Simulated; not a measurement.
## Stack of 1T-PdSSe under 1T-PtSSe, shifted by a third of the diagonal in a perpendicular field

What dipole does a perpendicular field induce in the stack of 1T-PdSSe under 1T-PtSSe, shifted by a third of the diagonal, and does the gap follow? A positive field points along +c.

Calculated with an electronic-structure code; plane-wave DFT, PBE-D3(BJ), built-in PAW, in the first sound run; inputs show where later runs differ.

Most raw output is cut from this account.

## (1) Set-up

The cell holds 6 atoms: 2 Se, 1 Pd, 2 S and 1 Pt. Its edges and angles: a = 3.650 Å, b = 3.650 Å, c = 45.957 Å, α = 90.0°, β = 90.0°, γ = 120.0°. Regions: layer 1: 1T-PdSSe, 3 atoms (1 Se, 1 Pd and 1 S); layer 2: 1T-PtSSe, 3 atoms (1 Se, 1 Pt and 1 S). Vacuum lies along c.

## (2) Relaxation

The starting cell is a guess, so the in-plane lattice and the atoms are relaxed first, with the slab cut off from its images along the normal.

Contents of input.yaml:

```yaml
crystal:
  lattice:
    - [3.65, 0.0, 0.0]
    - [-1.825, 3.1609927238, 0.0]
    - [0.0, 0.0, 45.9572848149]
  atoms:
    - { symbol: Se, position: [0.6666666667, 0.3333333333, 0.4188672172] }
    - { symbol: Pd, position: [0.0, 0.0, 0.4471485592] }
    - { symbol: S, position: [0.3333333333, 0.6666666667, 0.4685846271] }
    - { symbol: Se, position: [0.0, 0.0, 0.5349506018] }
    - { symbol: Pt, position: [0.3333333333, 0.6666666667, 0.5616706411] }
    - { symbol: S, position: [0.6666666667, 0.3333333333, 0.5811327828] }
  periodic: [true, true, false]
kpoints:
  mp_grid: { grid: [12, 12, 1] }
hamiltonian:
  xc: pbe
  dispersion: d3bj
scf:
  occupations: { method: fermi_dirac, width: 0.05 }
  convergence: { dr2_threshold: 1.0e-09 }
relax:
  f_tol: 0.004
  max_steps: 90
  cell: {}
output:
  write_potential: true
  write_density: true
  volumetric_format: npy
```

On the command line:

```console
> dft run input.yaml --threads 4 --pin off --max-ram 6144MiB --backend cpu --events-out ev --progress --plain --runs-dir out
```

The job ended after 1.9 min (4 threads of Arm Neoverse V1, shared host; peak memory 1 GiB; 7.3 min of CPU time).

Step by step:

```csv
step,energy less that of the first step (eV),largest force component (eV/Å),volume (Å³)
1,0.0000,3.5919,530.24
2,-0.8223,0.6007,532.72
3,-0.8728,0.0477,522.63
4,-0.8709,0.1524,517.33
5,-0.8773,0.0135,519.53
6,-0.8774,0.0036,519.18
7*,-0.8770,0.0036,519.18
```

Relaxation steps marked * repeat the geometry before them on a plane-wave basis chosen anew for their cell, so energy and pressure can jump there. Relaxation step 4 was tried and not accepted.

Forces are held to the 6 operations that the run works with; a distortion that breaks them can't arise in this run.

```csv
cell as run,before,after,change
a (Å),3.650,3.612,-1.0 %
b (Å),3.650,3.612,-1.0 %
```

The atoms that moved most (Å, along periodic axes as changes of fractional coordinates times the final cell, across vacuum about the mean position):

```csv
atom,dx,dy,dz,length
S6,0.000,0.000,0.351,0.351
Se1,0.000,0.000,-0.205,0.205
Pd2,0.000,0.000,-0.143,0.143
Se4,0.000,0.000,-0.109,0.109
S3,0.000,0.000,0.088,0.088
Pt5,0.000,0.000,0.019,0.019
```

Final coordinates:

```xyz
6
Lattice="3.6117 0.0000 0.0000 -1.8059 3.1279 0.0000 0.0000 0.0000 45.9573" Properties=species:S:1:pos:R:3
Se    1.8059    1.0426   19.0448
Pd    0.0000    0.0000   20.4069
S     0.0000    2.0852   21.6229
Se    0.0000    0.0000   24.4757
Pt    0.0000    2.0852   25.8314
S     1.8059    1.0426   27.0580
```

This step gave:

- energy at zero smearing: -32241.8378 eV

The lattice constant a goes from 3.650 to 3.612 Å.

## (3) Atoms held, field 0, start network

A sawtooth potential applies the field, turning back in the middle of the vacuum. With the dipole correction the typed value is the field outside the slab. The induced dipole is small, so the SCF threshold is tight.

The cell differs from the one that the last finished run ended in (c 45.957 → 26.013 Å).

Contents of input.yaml:

```yaml
crystal:
  lattice:
    - [3.6117361806, 0.0, 0.0]
    - [-1.8058680903, 3.1278552842, 0.0]
    - [0.0, 0.0, 26.0132374543]
  atoms:
    - { symbol: Se, position: [0.6666666667, 0.3333333333, 0.3459776975] }
    - { symbol: Pd, position: [0.0, 0.0, 0.39834024] }
    - { symbol: S, position: [0.3333333333, 0.6666666667, 0.4450861252] }
    - { symbol: Se, position: [0.0, 0.0, 0.5547539169] }
    - { symbol: Pt, position: [0.3333333333, 0.6666666667, 0.6068712106] }
    - { symbol: S, position: [0.6666666667, 0.3333333333, 0.6540223025] }
kpoints:
  mp_grid: { grid: [18, 18, 1] }
  band_path:
    path: [[0, 0, 0], [0.5, 0, 0], [0.33333333, 0.33333333, 0], [0, 0, 0]]
    npoints: 16
hamiltonian:
  xc: pbe
  dispersion: d3bj
scf:
  occupations: { method: fermi_dirac, width: 0.02585 }
  convergence: { dr2_threshold: 1.0e-10 }
efield:
  axis: 3
  dipole_correction: true
  ramp_position: 0.97
  ramp_width: 0.06
  amplitude: 0
output:
  dos: { projected: true, e_range: [-6, 5] }
  bader: true
  write_potential: true
  write_density: true
  volumetric_format: npy
  elf: true
```

The job ended after 41 s (4 threads; peak memory 0.93 GiB; 2.7 min of CPU time).

This step gave:

```yaml
dipole_along_the_normal: -0.06145 e·Å
gap_along_the_path: 0.4116 eV
smallest_direct_gap_along_the_path: 0.8483 eV
step_between_the_vacuum_levels: 0.9842 eV
ionisation_energy_upper_face: 5.983 eV
electron_affinity_upper_face: 5.571 eV
ionisation_energy_lower_face: 4.999 eV
gap_the_smaller_of_path_and_mesh: 0.4116 eV
```

Running mean over a fixed 2.7 Å (it still follows the layers) of the planar mean; the ramp of the sawtooth is left out. The electron's electrostatic potential energy less the Fermi level by z:

```csv
z (Å),electron's electrostatic potential energy less the Fermi level (eV)
3.5,4.79
4.0,4.79
4.5,4.79
5.0,4.79
5.5,4.78
6.0,4.74
6.5,4.58
7.0,3.88
7.5,2.48
8.0,0.831
8.5,-1.23
9.0,-3.80
9.5,-6.12
10.0,-7.24
10.5,-7.60
11.0,-6.92
11.5,-4.80
12.0,-2.20
12.5,-0.557
13.0,0.101
13.5,0.00609
14.0,-1.81
14.5,-4.90
15.0,-7.54
15.5,-8.66
16.0,-8.92
16.5,-7.87
17.0,-5.04
17.5,-1.63
18.0,1.18
18.5,3.41
19.0,5.04
19.5,5.62
20.0,5.74
20.5,5.77
21.0,5.77
21.5,5.77
22.0,5.77
22.5,5.77
```

The density of states has structure finer than the step of the table below, so its rows give means over 0.2 eV, whole bins alone (the curve runs from -6 to 2.19 eV). Peaks (eV: height): -5.78: 13.9, -5.67: 14.0, -5.50: 21.3, -5.06: 11.6, -4.43: 12.0, -3.96: 10.9, -2.75: 14.2.

The density of states by energy, zero at the Fermi level of the run, which the smearing sets inside the gap; means over each step:

```csv
energy (eV),density of states (states/eV a cell)
-5.8,8.47
-5.6,13.3
-5.4,8.14
-5.2,4.92
-5.0,6.64
-4.8,3.80
-4.6,5.09
-4.4,7.63
-4.2,7.55
-4.0,8.51
-3.8,5.23
-3.6,3.40
-3.4,2.95
-3.2,3.61
-3.0,7.28
-2.8,8.58
-2.6,5.64
-2.4,4.24
-2.2,6.16
-2.0,4.33
-1.8,5.80
-1.6,7.44
-1.4,5.41
-1.2,5.26
-1.0,3.97
-0.8,3.85
-0.6,4.41
-0.4,0.954
-0.2,0.653
0.0,0
0.2,1.23
0.4,4.07
0.6,2.53
0.8,4.20
1.0,3.50
1.2,4.42
1.4,5.26
1.6,2.40
1.8,3.46
2.0,5.39
```

Projected DOS per atom over height of the atomic layer and energy from the Fermi level. Layers: Se Pd S Se Pt S from below.

Ten even steps from '_' (0.01 states/eV) to '@' (3.45 states/eV), each cell a mean:
```
______==--==
______::::::
::..::::::..
==::--______
::::::______
____________
____________
______::..--
..__::::..::
--..--::::::
::::--::::--
--::--..::..
::::::..==..
--++::..@@..
..++..__..__
__::____==__
..%%....**::
::**::..++::
::==....::..
::==::::--..
::@@----%%--
::##::..++::
```
Columns: height of the atomic layer (Å) from 9 to 17.0 (not evenly spaced); rows upwards: energy from the Fermi level (eV) from -5.96 to 2.14.

Electronic bands along the path, in eV, zero at the Fermi level of the run, which the smearing sets inside the gap:

```csv
point,band 37,band 38,band 39,band 40,band 41,band 42,band 43,band 44
Γ,-0.79,-0.64,-0.64,-0.51,1.62,1.62,2.53,2.53
halfway,-1.24,-1.03,-0.90,-0.70,0.27,1.27,1.28,2.10
M,-2.49,-2.36,-2.21,-1.84,1.00,1.34,2.14,2.28
halfway,-2.20,-1.96,-1.66,-1.38,0.57,0.88,1.54,1.97
K,-2.14,-1.88,-1.50,-1.31,0.30,0.55,1.31,1.61
halfway,-1.45,-1.28,-0.83,-0.57,0.50,0.68,1.39,1.66
Γ,-0.79,-0.64,-0.64,-0.51,1.62,1.62,2.53,2.53
```

Valence density in the ca plane at fractional y = 0.000, with atoms of Pd and Se within 0.2 Å of it. It is the smooth field of the valence electrons, not physical close to the nuclei.

Ten steps, logarithmic in the rise over the least value, from '0' (0 e/Å³) to '9' (32 e/Å³), each cell a mean:
```
00000014777510000126874110000000000000000000
00000012454210000013432110000000000000000000
00000111121111000001111111111000000000000000
00001111111111100000011122211100000000000000
00001111101111100000011222221100000000000000
00001111111111000000111111111000000000000000
00000111233110000012222111100000000000000000
00000013566310000124653110000000000000000000
00000014787520000137985200000000000000000000
```
Columns run along c (16.0 Å, from fractional 0.27 to 0.89 of the cell), rows up along a (3.6 Å). Atoms in or near the plane, at fractional coordinates: Pd at (0.40, 0.00), Se at (0.55, 0.00).

ELF in the ca plane at fractional y = 0.000, with atoms of Pd and Se within 0.2 Å of it. It is the smooth field of the valence electrons, not physical close to the nuclei.

Values, 5 rows by 16 columns, each cell a mean:
```
0.02 0.12 0.29 0.47 0.28 0.09 0.70 0.59 0.50 0.10 0.06 0.02 0.00 0.00 0.00 0.00
0.18 0.51 0.46 0.24 0.46 0.31 0.28 0.54 0.34 0.35 0.48 0.21 0.02 0.00 0.00 0.00
0.31 0.68 0.57 0.22 0.62 0.50 0.06 0.20 0.29 0.47 0.70 0.37 0.04 0.00 0.00 0.00
0.12 0.39 0.38 0.30 0.36 0.22 0.41 0.66 0.40 0.27 0.34 0.14 0.01 0.00 0.00 0.00
0.01 0.08 0.32 0.45 0.31 0.08 0.75 0.47 0.50 0.07 0.03 0.01 0.00 0.00 0.00 0.00
```
Columns run along c (16.0 Å, from fractional 0.27 to 0.89 of the cell), rows up along a (3.6 Å). Atoms in or near the plane, at fractional coordinates: Pd at (0.40, 0.00), Se at (0.55, 0.00).

Electrostatic potential energy in the ca plane at fractional y = 0.000, with atoms of Pd and Se within 0.2 Å of it. With pseudopotentials it is smooth inside the atoms' cores, unlike the true potential.

Values in eV, 5 rows by 16 columns, each cell a mean:
```
  6   5  -7 -28  -7   5  -4 -14  -7   4   5   6   7   7   7   7
  6   3   0  -3   1   4   4  -2  -1   0   3   6   7   7   7   7
  6   1  -2   3   0   3   5   3  -3  -3   1   6   7   7   7   7
  6   4  -1 -10   0   5   3  -8  -2   2   4   6   7   7   7   7
  6   5 -10 -29  -9   5  -5 -11  -8   5   6   6   7   7   7   7
```
Columns run along c (16.0 Å, from fractional 0.27 to 0.89 of the cell; values clipped at the 3rd and 97th percentile), rows up along a (3.6 Å). Atoms in or near the plane, at fractional coordinates: Pd at (0.40, 0.00), Se at (0.55, 0.00).

The gap is 0.41 eV, with the valence edge 5.98 eV and the conduction edge 5.57 eV under the upper vacuum level. Spin-orbit coupling, left out in this run, matters for the bands of elements this heavy.

## (4) Single point, field 0.03 V/Å

Edit input.yaml of step 3 so:

```diff
@@ -28,6 +28,4 @@
   ramp_width: 0.06
-  amplitude: 0
+  amplitude: 0.03
 output:
-  dos: { projected: true, e_range: [-6, 5] }
-  bader: true
   write_potential: true
@@ -35,2 +33 @@
   volumetric_format: npy
-  elf: true
```

Wall time 31 s (4 threads); peak memory 0.91 GiB; 2 min of CPU time.

The dipole is -0.0431 e·Å, 0.0184 e·Å from its value without field, and the gap 0.407 eV.

## (5) Atoms held, field -0.03 V/Å

Edit input.yaml of step 4 so:

```diff
@@ -28,3 +28,3 @@
   ramp_width: 0.06
-  amplitude: 0.03
+  amplitude: -0.03
 output:
```

Run time: 31 s. Hardware: 4 threads; peak memory 0.91 GiB; 2 min of CPU time.

The dipole is -0.0798 e·Å, -0.0184 e·Å from its value without field, and the gap 0.417 eV.

## (6) Single point, field 0.15 V/Å

Edit input.yaml of step 5 so:

```diff
@@ -26,5 +26,5 @@
   dipole_correction: true
-  ramp_position: 0.97
-  ramp_width: 0.06
-  amplitude: -0.03
+  ramp_position: 0.9519
+  ramp_width: 0.0903
+  amplitude: 0.15
 output:
```

The job ended after 31 s (4 threads; peak memory 0.89 GiB; 2 min of CPU time).

The dipole is 0.0306 e·Å, 0.0921 e·Å from its value without field, and the gap 0.387 eV.

## (7) Single point, field 0.25 V/Å

Edit input.yaml of step 6 so:

```diff
@@ -28,3 +28,3 @@
   ramp_width: 0.0903
-  amplitude: 0.15
+  amplitude: 0.25
 output:
```

Wall time 32 s (4 threads); peak memory 0.89 GiB; 2.1 min of CPU time.

The dipole is 0.0921 e·Å, 0.154 e·Å from its value without field, and the gap 0.371 eV.

## (8) Single point, field -0.25 V/Å

Edit input.yaml of step 7 so:

```diff
@@ -28,4 +28,6 @@
   ramp_width: 0.0903
-  amplitude: 0.25
+  amplitude: -0.25
 output:
+  dos: { projected: true, e_range: [-6, 5] }
+  bader: true
   write_potential: true
@@ -33 +35,2 @@
   volumetric_format: npy
+  elf: true
```

Elapsed: 46 s, on 4 threads; peak memory 0.93 GiB; 3 min of CPU time.

The dipole is -0.214 e·Å, -0.153 e·Å from its value without field, and the gap 0.452 eV.

## (9) Response, atoms held

This step: plane-wave DFT, PBE-D3(BJ), built-in PAW; response to a field along the normal, atoms held.

The dipoles give the slope, and the difference of two potentials shows where the field is screened.

Numbers from this step:

```yaml
equivalent_conductor_thickness_p_eps_0ae: 9.816 Å
distance_between_the_outer_atoms: 8.013 Å
```

The dipole of the cell by applied field:

```csv
applied field (V/Å),dipole of the cell (e·Å)
-0.250,-0.214
-0.030,-0.0798
0.000,-0.0614
0.030,-0.0431
0.150,0.0306
0.250,0.0921
```

Local field over the applied field, running mean. From the potentials at -0.03 and 0.03 V/Å; running mean over 2.5 Å. The local field over applied field by z:

```csv
z (Å),local field over applied field
5,0.994
6,0.957
7,0.783
8,0.446
9,0.129
10,0.00794
11,0.0220
12,0.0988
13,0.139
14,0.0900
15,0.0240
16,0.0252
17,0.177
18,0.503
19,0.825
20,0.970
21,0.996
```

Electrons, planar mean, per unit field. The induced electron density by z:

```csv
z (Å),induced electron density (e/Å³ per V/Å)
4.5,9.1e-6
5.0,2.7e-5
5.5,7.6e-5
6.0,2.1e-4
6.5,5.3e-4
7.0,0.00126
7.5,0.00256
8.0,0.00340
8.5,0.00183
9.0,9.3e-4
9.5,4.8e-4
10.0,-1.6e-4
10.5,-1.8e-4
11.0,-8.9e-5
11.5,-4.8e-4
12.0,-8.1e-4
12.5,-8.1e-4
13.0,1.7e-4
13.5,7.6e-4
14.0,6.5e-4
14.5,7.4e-4
15.0,-5.2e-5
15.5,-1.1e-4
16.0,-2.7e-5
16.5,-3.3e-4
17.0,-0.00124
17.5,-0.00218
18.0,-0.00339
18.5,-0.00221
19.0,-9.8e-4
19.5,-3.8e-4
20.0,-1.4e-4
20.5,-4.8e-5
21.0,-1.6e-5
21.5,-5.0e-6
```

The smaller of the gaps on the path and on the k-mesh, counted as 0 under 0.03 eV. Table of gap by applied field:

```csv
applied field (V/Å),gap (eV)
-0.250,0.452
-0.030,0.416
0.000,0.412
0.030,0.407
0.150,0.387
0.250,0.371
```

By hand: between -0.03 and 0.03 V/Å the dipole changes by 0.03677 e·Å, a slope of 0.6128 e·Å²/V. A perfect conductor of thickness t has p = ε₀AEt, so t = 180.95 × 0.6128 / 11.297 = 9.82 Å (e/ε₀ = 180.95 V·Å, A in Å²).

The induced dipole is that of a conductor 9.82 Å thick.

## (10) Field on, atoms free, field 0.1 V/Å

This step: plane-wave DFT, PBE-D3(BJ), built-in PAW.

Now the atoms may follow the field. A weak field makes forces of meV/Å to tens of meV/Å, so the force tolerance is set well below the usual one.

input.yaml, the sections that differ from step 8:

```yaml
kpoints:
  mp_grid: { grid: [12, 12, 1] }
efield:
  axis: 3
  dipole_correction: true
  ramp_position: 0.9519
  ramp_width: 0.0903
  amplitude: 0.1
relax:
  f_tol: 0.001
  max_steps: 60
output:
  write_potential: true
  write_density: true
  volumetric_format: npy
# crystal, hamiltonian, scf: as in step 8
```

Run time: 39 s. Hardware: 4 threads; peak memory 0.66 GiB; 2.5 min of CPU time.

Hardly anything moved in the relaxation; the energy changed by under 0.2 meV an atom.

Numbers from this step:

- dipole along the normal: -4.54e-6 e·Å

The relaxation took 5 steps and lowered the energy by 2.5e-5 eV; the largest force on the free atoms ends at 3.4e-5 eV/Å.

The dipole is -4.5e-6 e·Å, 0.0614 e·Å from its value without field, and the gap on the mesh 0.390 eV.

## (11) Relaxing in the field, field -0.1 V/Å

The opposite sign, again from the field-free geometry; the difference of the two cancels what relaxes without a field.

Edit input.yaml of step 10 so:

```diff
@@ -25,3 +25,3 @@
   ramp_width: 0.0903
-  amplitude: 0.1
+  amplitude: -0.1
 relax:
```

It took 30 s on 4 threads; peak memory 0.65 GiB.

No atom moved by 0.005 Å in the relaxation.

This step gave:

```yaml
dipole_along_the_normal: -0.1227 e·Å
```

The relaxation took 4 steps and lowered the energy by 5.8e-6 eV; the largest force on the free atoms ends at 3.2e-4 eV/Å.

The dipole is -0.123 e·Å, -0.0612 e·Å from its value without field, and the gap on the mesh 0.426 eV.

## (12) Response, atoms relaxed

This step: plane-wave DFT, PBE-D3(BJ), built-in PAW; response to a field along the normal, atoms relaxed.

The same analysis on the two relaxed runs holds the ionic part too; their mesh is coarser, so small differences from the held value can come from that.

Numbers from this step:

```
equivalent conductor thickness p/(ε₀AE) : 9.823 Å
distance between the outer atoms        : 8.009 Å
```

The dipole of the cell by applied field:

```csv
applied field (V/Å),dipole of the cell (e·Å)
-0.1000,-0.123
0.1000,-4.5e-6
```

Local field over the applied field, running mean. From the potentials at -0.1 and 0.1 V/Å; running mean over 2.5 Å. Local field over applied field against z:

z (Å), local field over applied field and a bar from the least value:
```
      4.5      0.998 ##############################
      5.0      0.994 ##############################
      5.5      0.985 ##############################
      6.0      0.961 #############################
      6.5      0.913 ############################
      7.0      0.829 #########################
      7.5      0.638 ####################
      8.0      0.467 ################
      8.5      0.314 ############
      9.0      0.140 #######
      9.5     -0.022 ##
     10.0     -0.020 ##
     10.5     -0.052 ##
     11.0     -0.112 
     11.5      0.002 ###
     12.0      0.088 #####
     12.5      0.087 #####
     13.0      0.154 #######
     13.5      0.176 ########
     14.0      0.057 #####
     14.5      0.070 #####
     15.0      0.115 ######
     15.5      0.050 ####
     16.0      0.098 ######
     16.5      0.205 #########
     17.0      0.202 ########
     17.5      0.289 ###########
     18.0      0.479 ################
     18.5      0.638 ####################
     19.0      0.756 #######################
     19.5      0.908 ############################
     20.0      0.967 #############################
     20.5      0.989 ##############################
     21.0      0.996 ##############################
     21.5      0.999 ##############################
```

The induced electron density oscillates, so the rows of the table below give means over windows of 1 Å about each position, cut where the curve ends. Its maxima inside the range that stand out by 2 % of the span (Å: e/Å³ per V/Å): 7.5: 0.00174, 9.2: 0.0352, 10.8: 0.0245, 12.3: 0.00555, 14.2: 0.0460, 15.5: 0.0207, 17.2: -0.00331. Its minima: 8.8: -0.036, 10.0: -0.0283, 11.7: 0.00141, 12.9: 0.00266, 14.6: -0.0369, 16.2: -0.0199, 17.8: -0.00882.

Electrons, planar mean, per unit field. Induced electron density against z; means over each step:

z (Å), induced electron density (e/Å³ per V/Å) and a bar from the least value:
```
        5     0.0000 ############
        6     0.0002 ############
        7     0.0011 #############
        8    -0.0018 ##########
        9    -0.0017 ##########
       10    -0.0125 
       11     0.0140 #########################
       12     0.0035 ###############
       13     0.0035 ###############
       14     0.0197 ##############################
       15    -0.0047 #######
       16    -0.0072 #####
       17    -0.0060 ######
       18    -0.0066 ######
       19    -0.0014 ##########
       20    -0.0002 ###########
       21     0.0000 ############
```

The induced dipole is that of a conductor 9.82 Å thick.

(Continued in part 2 of 2.)

[Logs are printed without paths, hosts, clocks, repeated set-up lines and the standing remarks that a program may print on its own settings, such as how far it seeks lower states.]

[Hosts, paths, dates, database ids (printed as entryN), source tags and the programs' standing remarks are cut or masked in the printed files.]

[Maps of the electrostatic potential energy from the program leave out the sawtooth potential of an applied field or a dipole correction, so their vacuum need not be flat; planar profiles and work functions include it.]

[The density of states shown here was stored with 400 of the rows of the run's finer table, so its peaks can read low, often by over a quarter, or be missed, and its means over a window can be off by a tenth or more.]
